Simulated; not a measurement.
## Coordination and 49Ti quadrupole coupling in Ti5Si3

Cell: an entry of the Crystallography Open Database (COD) whose atoms were relaxed with PBE, the cell held.

Space group P6_3/mcm (No. 193); a = 7.4650, c = 5.1620 Å, γ = 120.00°.

```
site  Wyckoff  site symmetry       x       y       z
 Ti1       4d            3.2  0.3333  0.6667  0.0000
 Ti5       6g            m2m  0.2507  0.0000  0.2500
  Si       6g            m2m  0.6083  0.0000  0.2500
```

One atom of each set is listed.

Computed with an electronic-structure code: DFT, r2SCAN, plane waves and PAW (field gradients read without the response of the frozen cores, which leaves them typically 4 to 6 % off), scalar-relativistic, 500 eV cutoff, Γ-centred 5×5×7 k-points, Fermi–Dirac smearing 0.05 eV.

Q(49Ti) = 247.0 mb.

Task: Rank these Ti sites by |C_Q|, smallest first.
A. Ti5: 5 Si at 2.57–2.79 Å, 10 Ti at 3.13–3.24 Å
B. Ti1: 8 Ti at 2.58–3.13 Å, 6 Si at 2.64 Å

Result: B (6.62 MHz, η = 0.00), A (21.6 MHz, η = 0.17).

An axis of threefold or higher order runs through Ti1, so V_zz lies along it and η is zero.

With no gap above 0.1 eV, as in a metal, the gradients converge slowly in k; expect changes of a tenth or more on a denser mesh.

Cost: the run behind this (16 atoms in its input) took 70 s of wall time on one thread of Intel Xeon Platinum 8488C (Sapphire Rapids), with a peak memory of 1.4 GiB. The command was `dft run input.yaml --threads 1 --pin off --max-ram 3072MiB --backend cpu --events-out ev --progress --plain --runs-dir out`. The host was shared, so the time is rough. The program was a development build.
